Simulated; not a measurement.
**Is this NaSb2Au structure a true minimum?**

The structure comes from a generated guess, relaxed at this level; another structure or a mixture of phases may lie lower.

The calculation used DFT PBE, scalar-relativistic, plane waves, PAW. Cutoff 420 eV; k points 12×12×8 on the computed 4-atom cell (Γ-centred); Gaussian smearing, width 0.10 eV; no spin polarisation.

The cell below (4 atoms, space group P-3m1 (No. 164)) is relaxed within its symmetry.

```
CELL_PARAMETERS angstrom
4.35730 0.00000 0.00000
-2.17865 3.77354 0.00000
0.00000 0.00000 6.81847
ATOMIC_POSITIONS crystal
Na 0.00000 0.00000 0.50000
Sb 0.66667 0.33333 0.81632
Sb 0.33333 0.66667 0.18368
Au 0.00000 0.00000 0.00000
```

For the test a repeat of it with 8 atoms (edges 4.36, 6.82, 7.55 Å) was strained at random (σ = 1.5 % a component), the atoms were moved at random (σ = 0.05 Å), and all was relaxed again on a coarse 6×4×4 mesh (in the run’s order of axes) with 0.20 eV smearing, with no symmetry imposed.

These runs have no spin–orbit coupling, which can matter for Au and Sb.

Question: Does it come back?

Answer: It returns, within 1 meV/atom of the unmoved cell on that mesh and with the same symmetry when read at 0.1 Å (P-1 at 0.01 Å, so small strains and shifts remain). So it is stable against the distortions that fit this cell and that this random move excites. Modes that don't fit the cell aren't tested.

Wall times, where recorded: PBE single point (8 atoms), 16 s; PBE cell relaxation (2 runs, 4 to 8 atoms), 29 s to 4 min each. They ran on one thread of Intel Xeon 6975P-C (Granite Rapids). The times give a sense of scale, and aren't a controlled comparison. The hosts were shared, so the times are rough. The program was a development build.
